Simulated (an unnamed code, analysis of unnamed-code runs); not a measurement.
## V_H under the (100) surface of MgH2: energy against depth

Question: does neutral V_H prefer the (100) surface of MgH2 or the inside, and by how much? The same defect is put at one site in each of several layers from the top towards the middle of one slab. Model: a cell of 96 host atoms with 1 H taken out.

Calculated with the unnamed code; plane-wave PAW DFT, PBE and LDA; a slab with vacuum, neutral defects.

## (1) The structure

The cell holds 95 atoms: 32 Mg and 63 H. Its edges and angles: a = 9.791 Å, b = 10.785 Å, c = 22.000 Å, α = 90.0°, β = 90.0°, γ = 90.0°. It derives from MgH2 (space group Pbcn), repeated 2×2×1. Vacuum lies along c. Nearest the centre at fractional (0.461, 0.304, 0.699): Mg55 at 1.83 Å, Mg6 at 1.89 Å, H66 at 2.53 Å, H18 at 2.71 Å, H65 at 2.71 Å, H22 at 2.73 Å, H68 at 2.76 Å, Mg8 at 3.53 Å.

The cell's shortest repeat is 9.8 Å.

## (2) The clean slab

The slab is cut stoichiometric, symmetric and without a dipole, at the in-plane lattice of the database's bulk structure, and all its atoms relax. Miller indices refer to pymatgen's conventional standard cell, whose axes can be ordered otherwise than in the space-group symbol.

The input, slab/input.yaml:

```yaml
crystal:
  lattice:
    - [4.895504, 0.0, 0.0]
    - [0.0, 5.392622, 0.0]
    - [0.0, 0.0, 22.0]
  atoms:
    - { symbol: Mg, position: [0.25, 0.1684724, 0.3473044] }
    - { symbol: Mg, position: [0.75, 0.3315276, 0.4491015] }
    - { symbol: Mg, position: [0.75, 0.8315276, 0.3473044] }
    - { symbol: Mg, position: [0.25, 0.6684724, 0.4491015] }
    - { symbol: Mg, position: [0.25, 0.1684724, 0.5508985] }
    - { symbol: Mg, position: [0.75, 0.3315276, 0.6526956] }
    - { symbol: Mg, position: [0.75, 0.8315276, 0.5508985] }
    - { symbol: Mg, position: [0.25, 0.6684724, 0.6526956] }
    - { symbol: H, position: [0.5801877, 0.1089313, 0.3936612] }
    - { symbol: H, position: [0.4198123, 0.3910687, 0.4954583] }
    - { symbol: H, position: [0.0801877, 0.3910687, 0.4027446] }
    - { symbol: H, position: [0.9198123, 0.1089313, 0.3009475] }
    - { symbol: H, position: [0.0801877, 0.8910687, 0.3936612] }
    - { symbol: H, position: [0.9198123, 0.6089313, 0.4954583] }
    - { symbol: H, position: [0.5801877, 0.6089313, 0.4027446] }
    - { symbol: H, position: [0.4198123, 0.8910687, 0.3009475] }
    - { symbol: H, position: [0.5801877, 0.1089313, 0.5972554] }
    - { symbol: H, position: [0.4198123, 0.3910687, 0.6990525] }
    - { symbol: H, position: [0.0801877, 0.3910687, 0.6063388] }
    - { symbol: H, position: [0.9198123, 0.1089313, 0.5045417] }
    - { symbol: H, position: [0.0801877, 0.8910687, 0.5972554] }
    - { symbol: H, position: [0.9198123, 0.6089313, 0.6990525] }
    - { symbol: H, position: [0.5801877, 0.6089313, 0.6063388] }
    - { symbol: H, position: [0.4198123, 0.8910687, 0.5045417] }
basis:
  ecutwfc: 420
  xc_grid: 2
hamiltonian:
  xc: pbe
  pseudopotentials: { kind: paw, paw: { folder: soft_1 } }
kpoints:
  mp_grid: { grid: [4, 4, 1] }
scf:
  occupations: { method: fermi_dirac, width: 0.01 }
  max_iter: 100
relax:
  f_tol: 0.01
  max_steps: 100
  random_displacement: { amplitude: 0.03, seed: 1350 }
output:
  forces: true
  eigenvalues: true
```

Command:

```
> dft run input.yaml --threads 32 --pin off --max-ram 84787MiB --backend cuda --events-out ev --progress --plain --runs-dir out --max-vram 78GiB
```

Numbers of over 12 decimals in the logs are rounded to 6 here.

Output:

```text
[...]
Engine: dft, aarch64-unknown-linux-gnu
[...]
Pseudopotential: Mg, paw, valence charge 10, recommended cutoff 420 eV (normal), soft_1/Mg.paw
Pseudopotential: H, paw, valence charge 1, recommended cutoff 420 eV (normal), soft_1/H.paw
Functional definition: PBE
[...]
Crystal: 24 atoms, lattice volume = 580.791 Å³
Basis set: ecut = 420 eV, 11295 PW (Γ), exchange–correlation on 72×80×300 points (8 copies of the dense FFT grid, shifted against one another)
Bands: 72, of which v1, the nominal top of the filled ones, is band 48 counted from 1 (47 counted from 0)
[...]
k-points: 10 of 16 (time reversal used)
[...]
relax step   1: F+E_penalty+E_count = -15645.72242883 eV  Δ(F+E_penalty+E_count) = +0.000e0 eV  max|allowed force component| = 1.129e0 eV/Å  Δτ_max = 0.0000 Å  (9 SCF iters, dr2 threshold 2.50e-6 eV,  [...]
[...]
preconditioner: auto → Resta (q_TF=auto, 2.021 Å⁻¹)  ε∞=1.9  [insulator: Δε(μ)=3.480 eV  Ē_g=9.025 eV  σ=0.010 eV  W_gap=1.00  n_scr=86 (ndim 8)  ℏωp=8.7 eV  f_vac=0.542  D(μ)=0.00/eV (n_scr^D=0)  ε∞_ [...]
[...]
SCF iter   6: F=-15646.297430 eV  HF=-15646.297430 eV  |F-HF|=1.03e-7  |Δ(HF+E_count)|=   5.41e-6  Δρ=5.49e-6  dr2=2.56e-7  ethr=5.00e-9  ⟨swp⟩=13.3  Hψ=3356  notcnv=0
[...]
SCF iter   1: F=—  HF=-15646.358674 eV  |F-HF|=—  |Δ(HF+E_count)|=         —  Δρ=4.04e-3  dr2=9.57e-2  ethr=7.54e-4  ⟨swp⟩=4.0  Hψ=1522  notcnv=0  defer=189
[...]
SCF 5 converged in 3 iterations: F = -15646.344690 eV  dr2 = 1.04e-9
relax step   5: F+E_penalty+E_count = -15646.34468997 eV  Δ(F+E_penalty+E_count) = -1.140e-8 eV  max|allowed force component| = 7.815e-3 eV/Å  Δτ_max = 0.0000 Å  (3 SCF iters, accepted)
SCF converged after 3 iterations
[...]
--- Relaxed structure (5 steps of the walk, 5 accepted, 0 SCFs on fresh bases) ---
[...]
```

It took 3.5 s on 1 × NVIDIA GB200 with 32 threads of Arm Neoverse V2, shared host; peak memory 1.1 GiB; 17 s of CPU time.

The steps of the relaxation:

| step | energy less that of the first step (eV) | largest force component (eV/Å) |
| --- | --- | --- |
| 1 | 0.0000 | 1.1291 |
| 2 | -0.5750 | 0.1685 |
| 3 | -0.6181 | 0.0625 |
| 4 | -0.6223 | 0.0079 |
| 5 | -0.6223 | 0.0078 |

The atoms that moved most (Å, from the sites as typed, ahead of the random displacement, the mean shift of all atoms taken out):

```
atom      dx      dy      dz  length
 Mg3  -0.083   0.199  -0.012   0.216
 Mg8  -0.082  -0.199   0.012   0.216
 Mg1  -0.082  -0.199  -0.011   0.215
 Mg6  -0.082   0.199   0.011   0.215
 H13  -0.068  -0.081   0.046   0.115
  H9  -0.069   0.078   0.049   0.115
 H23  -0.067   0.081  -0.046   0.115
 H19  -0.068  -0.078  -0.049   0.115
```

The relaxed structure:

```xyz
24
Lattice="4.8955 0.0000 0.0000 0.0000 5.3926 0.0000 0.0000 0.0000 22.0000" Properties=species:S:1:pos:R:3
Mg    1.1344    0.7046    7.6334
Mg    3.7128    1.8135    9.8697
Mg    3.5820    4.6782    7.6329
Mg    1.2649    3.5685    9.8698
Mg    1.2653    0.8723   12.1383
Mg    3.5829    1.9811   14.3747
Mg    3.7131    4.5100   12.1385
Mg    1.1350    3.4001   14.3753
H     2.7644    0.6601    8.7137
H     2.0805    2.0948   10.8930
H     0.4364    2.0876    8.7872
H     4.5137    0.5807    6.6236
H     0.3173    4.7192    8.7107
H     4.5276    3.2879   10.8927
H     2.8834    3.2929    8.7849
H     2.0669    4.8054    6.6215
H     2.8847    0.5986   13.2206
H     2.0669    2.1051   15.3848
H     0.3175    2.0255   13.2947
H     4.5285    0.5910   11.1150
H     0.4363    4.7853   13.2232
H     4.5156    3.2728   15.3869
H     2.7660    3.3594   13.2978
H     2.0800    4.7903   11.1156
```

With the common shift taken out, atoms move by up to 0.22 Å from the bulk-cut sites, and by up to 0.08 Å along the normal.

On a dense mesh the slab's energy differs by under 1 meV an atom, so the sampling is kept; the layers are compared at one sampling, where most of this error should cancel, which was not tested.

## (3) Does the supercell reconstruct?

The clean supercell is relaxed from displaced atoms, since a reconstruction that only the larger cell allows would otherwise be counted to the defect.

The input, pristine.relax/input.yaml:

```yaml
crystal:
  lattice:
    - [9.791008, 0.0, 0.0]
    - [0.0, 10.785244, 0.0]
    - [0.0, 0.0, 22.0]
  atoms:
    - { symbol: Mg, position: [0.11586509, 0.06533343, 0.34697363] }
    - { symbol: Mg, position: [0.37920205, 0.16814638, 0.44862353] }
    - { symbol: Mg, position: [0.36584518, 0.43376001, 0.34695061] }
    - { symbol: Mg, position: [0.12919489, 0.33086836, 0.4486253] }
[... 86 atom lines left out ...]
    - { symbol: H, position: [0.53242676, 0.68779897, 0.60430653] }
    - { symbol: H, position: [0.9625173, 0.55479571, 0.50522656] }
    - { symbol: H, position: [0.54455735, 0.94369162, 0.60105459] }
    - { symbol: H, position: [0.96119695, 0.80344828, 0.69940233] }
    - { symbol: H, position: [0.7824995, 0.81148542, 0.60444556] }
    - { symbol: H, position: [0.71243614, 0.94414962, 0.50525568] }
basis:
  ecutwfc: 420
  xc_grid: 2
hamiltonian:
  xc: pbe
  pseudopotentials: { kind: paw, paw: { folder: soft_1 } }
kpoints:
  mp_grid: { grid: [2, 2, 1] }
scf:
  occupations: { method: fermi_dirac, width: 0.01 }
  max_iter: 80
output:
  forces: true
relax:
  f_tol: 0.015
  max_steps: 80
  random_displacement: { amplitude: 0.05, seed: 1359 }
```

Output:

```text
[...]
Crystal: 96 atoms, lattice volume = 2323.165 Å³
Basis set: ecut = 420 eV, 45417 PW (Γ), exchange–correlation on 144×150×300 points (8 copies of the dense FFT grid, shifted against one another)
Bands: 288, of which v1, the nominal top of the filled ones, is band 192 counted from 1 (191 counted from 0)
[...]
k-points: 4
[...]
SCF 1 converged in 7 iterations: F = -62584.791938 eV  dr2 = 1.57e-6
[...]
relax step   1: F+E_penalty+E_count = -62584.79193751 eV  Δ(F+E_penalty+E_count) = +0.000e0 eV  max|allowed force component| = 7.489e-1 eV/Å  Δτ_max = 0.0000 Å  (7 SCF iters, dr2 threshold 5.63e-6 eV, [...]
[...]
SCF 5 converged in 5 iterations: F = -62585.379255 eV  dr2 = 5.08e-8
[...]
relax step   5: F+E_penalty+E_count = -62585.37925502 eV  Δ(F+E_penalty+E_count) = -1.379e-3 eV  max|allowed force component| = 2.276e-3 eV/Å  Δτ_max = 0.0168 Å  (5 SCF iters, accepted)
SCF converged after 5 iterations
[...]
```

Wall time 4.5 s (1 × NVIDIA GB200 with 32 threads); peak memory 1.4 GiB.

Atoms end at most 0.01 Å from the small cell's positions, so the small cell's structure is at least a local minimum.

## (4) The defect, layer by layer

Each layer's defect is relaxed from random displacements. Layer 1 is shown in full.

The input, layer1_M1.relax/input.yaml:

```yaml
crystal:
  lattice:
    - [9.791008, 0.0, 0.0]
    - [0.0, 10.785244, 0.0]
    - [0.0, 0.0, 22.0]
  atoms:
    - { symbol: Mg, position: [0.11594767, 0.06546627, 0.347158] }
    - { symbol: Mg, position: [0.37924766, 0.16808123, 0.4487451] }
[... 2 atom lines left out ...]
    - { symbol: Mg, position: [0.12919455, 0.08086859, 0.55168876] }
    - { symbol: Mg, position: [0.3659465, 0.18376697, 0.65315773] }
    - { symbol: Mg, position: [0.37920155, 0.41820417, 0.55155494] }
    - { symbol: Mg, position: [0.11599025, 0.31551231, 0.65313525] }
[... 1 atom line left out ...]
    - { symbol: H, position: [0.2124573, 0.19423979, 0.49515254] }
[... 3 atom lines left out ...]
    - { symbol: H, position: [0.46251129, 0.30469165, 0.49515167] }
[... 2 atom lines left out ...]
    - { symbol: H, position: [0.29460386, 0.0553484, 0.60092154] }
    - { symbol: H, position: [0.21113293, 0.19549889, 0.69911543] }
    - { symbol: H, position: [0.03235824, 0.18807486, 0.6041011] }
    - { symbol: H, position: [0.46254127, 0.05470346, 0.50530429] }
    - { symbol: H, position: [0.04459216, 0.44375586, 0.60083097] }
    - { symbol: H, position: [0.28244613, 0.31104556, 0.6039956] }
    - { symbol: H, position: [0.21245431, 0.44431249, 0.50512383] }
[... 4 atom lines left out ...]
    - { symbol: Mg, position: [0.12912956, 0.58088235, 0.55157449] }
    - { symbol: Mg, position: [0.36570266, 0.68328882, 0.65324689] }
    - { symbol: Mg, position: [0.37919724, 0.91809881, 0.55172558] }
[... 9 atom lines left out ...]
    - { symbol: H, position: [0.29452675, 0.55523666, 0.60082601] }
    - { symbol: H, position: [0.21074105, 0.69494612, 0.69912807] }
    - { symbol: H, position: [0.03232555, 0.68803902, 0.60402643] }
    - { symbol: H, position: [0.46250023, 0.55474298, 0.5051121] }
    - { symbol: H, position: [0.04463445, 0.94370152, 0.60097849] }
    - { symbol: H, position: [0.46109636, 0.80269406, 0.69941667] }
    - { symbol: H, position: [0.28245918, 0.81104332, 0.60424014] }
    - { symbol: H, position: [0.21246229, 0.94423677, 0.50525022] }
[... 3 atom lines left out ...]
    - { symbol: Mg, position: [0.62924116, 0.33080413, 0.44868128] }
    - { symbol: Mg, position: [0.62926783, 0.08083078, 0.55176988] }
    - { symbol: Mg, position: [0.86588235, 0.18394003, 0.65328624] }
    - { symbol: Mg, position: [0.87917486, 0.41815388, 0.55159625] }
    - { symbol: Mg, position: [0.6158831, 0.31566509, 0.65323777] }
[... 1 atom line left out ...]
    - { symbol: H, position: [0.71244491, 0.1942223, 0.4951863] }
[... 6 atom lines left out ...]
    - { symbol: H, position: [0.79462892, 0.05538761, 0.60107437] }
    - { symbol: H, position: [0.71123076, 0.19608395, 0.6993476] }
    - { symbol: H, position: [0.53257863, 0.18800323, 0.60419892] }
[... 1 atom line left out ...]
    - { symbol: H, position: [0.54458183, 0.44373661, 0.60082654] }
    - { symbol: H, position: [0.96128744, 0.30389871, 0.69917788] }
    - { symbol: H, position: [0.78236501, 0.31111529, 0.60406838] }
    - { symbol: H, position: [0.71249639, 0.44431762, 0.50512375] }
[... 4 atom lines left out ...]
    - { symbol: Mg, position: [0.6291957, 0.5808922, 0.55160403] }
    - { symbol: Mg, position: [0.86590151, 0.68354192, 0.65320046] }
[... 1 atom line left out ...]
    - { symbol: Mg, position: [0.61571072, 0.81500194, 0.65332318] }
[... 8 atom lines left out ...]
    - { symbol: H, position: [0.79456463, 0.55528977, 0.60087003] }
    - { symbol: H, position: [0.71121189, 0.69515045, 0.69924022] }
    - { symbol: H, position: [0.53225812, 0.68788987, 0.60406811] }
[... 1 atom line left out ...]
    - { symbol: H, position: [0.54445999, 0.94366402, 0.6011622] }
[... 2 atom lines left out ...]
    - { symbol: H, position: [0.71244899, 0.9442382, 0.5053332] }
basis:
  ecutwfc: 420
  xc_grid: 2
hamiltonian:
  xc: pbe
  pseudopotentials: { kind: paw, paw: { folder: soft_1 } }
kpoints:
  mp_grid: { grid: [2, 2, 1] }
magnetization:
  spin_polarized: true
  initial_magnetization: 1
  spin_locking: { lock_magnetization: hard }
scf:
  occupations: { method: fermi_dirac, width: 0.01 }
  max_iter: 80
output:
  forces: true
relax:
  f_tol: 0.03
  max_steps: 90
  random_displacement: { amplitude: 0.05, seed: 1351 }
```

Output:

```text
[...]
Crystal: 95 atoms, lattice volume = 2323.165 Å³
Basis set: ecut = 420 eV, 45417 PW (Γ), exchange–correlation on 144×150×300 points (8 copies of the dense FFT grid, shifted against one another)
Bands: 287, of which v1, the nominal top of the filled ones, is band 192 counted from 1 (191 counted from 0)
[...]
k-points: 4
[...]
SCF iter   1: F=—  HF=-62568.529495 eV  |F-HF|=—  |Δ(HF+E_count)|=         —  Δρ=3.62e-3 (↑3.54e-3 ↓3.62e-3)  dr2=1.27e0  dr2_m=6.33e-4  M=1.000 μB ∫|m|=1.060 μB  β_m=0.30  ethr=3.30e-4  ⟨swp⟩=1.4  Hψ [...]
[...]
spin=Collinear: Resta preconditioning applied to the charge; magnetization (m = ρ↑ − ρ↓) channel mixes plain (no charge-response kernel on spin).
SCF iter   2: F=—  HF=-62568.315472 eV  |F-HF|=—  |Δ(HF+E_count)|=   2.14e-1  Δρ=2.47e-3 (↑2.41e-3 ↓2.47e-3)  dr2=5.35e-1  dr2_m=3.71e-4  M=1.000 μB ∫|m|=1.057 μB  β_m=0.58  ethr=3.30e-4  ⟨swp⟩=2.0  H [...]
[...]
SCF 5 converged in 6 iterations: F = -62568.410966 eV  dr2 = 3.68e-8
relax step   5: F+E_penalty+E_count = -62568.41096567 eV  Δ(F+E_penalty+E_count) = -7.564e-3 eV  max|allowed force component| = 2.477e-2 eV/Å  Δτ_max = 0.0273 Å  (6 SCF iters, accepted)
SCF converged after 6 iterations
[...]
```

Wall time 7.9 s (1 × NVIDIA GB200 with 32 threads); peak memory 1.5 GiB.

Step by step:

```csv
step,energy less that of the first step (eV),largest force component (eV/Å)
1,0.0000,0.6542
2,-0.4038,0.2956
3,-0.6165,0.0765
4,-0.6199,0.0966
5,-0.6274,0.0248
```

The atoms that moved most (Å, from the sites as typed, ahead of the random displacement, the mean shift of all atoms taken out):

| atom | dx | dy | dz | length |
| --- | --- | --- | --- | --- |
| H18 | 0.160 | 0.150 | 0.067 | 0.229 |
| Mg55 | 0.009 | 0.127 | 0.064 | 0.143 |
| H66 | 0.039 | 0.048 | 0.085 | 0.105 |
| Mg6 | 0.001 | -0.042 | -0.093 | 0.102 |
| H65 | -0.031 | 0.075 | 0.043 | 0.091 |
| H19 | 0.025 | -0.027 | 0.055 | 0.066 |
| H68 | 0.003 | 0.010 | -0.062 | 0.063 |
| Mg29 | 0.013 | -0.055 | 0.025 | 0.062 |

Neighbours of the ideal centre at the end:

| atom | distance (Å) |
| --- | --- |
| Mg55 | 1.815 |
| Mg6 | 1.971 |
| H66 | 2.454 |
| H18 | 2.504 |
| H65 | 2.657 |
| H22 | 2.760 |
| H68 | 2.814 |
| Mg8 | 3.499 |

All relaxations:

```csv
layer,depth (Å),moment (μB),outcome,structures computed,largest displacement from the input (Å),time
1,0.01,1,converged,5,0.23,7.9 s
2,2.10,1,converged,4,0.08,5.8 s
3,4.27,1,converged,4,0.03,7.2 s
```

The relaxation ends 6.6 meV an atom lower than the displaced start, with a largest force component of 0.025 eV/Å.

[end of part 1 of 2]

[Logs are printed without paths, hosts, clocks, repeated set-up lines and the standing remarks that a program may print on its own settings, such as how far it seeks lower states.]

[Hosts, paths, dates, database ids (printed as entryN), source tags and the programs' standing remarks are cut or masked in the printed files.]

[Maps of the electrostatic potential energy from the unnamed code leave out the sawtooth potential of an applied field or a dipole correction, so their vacuum need not be flat.]
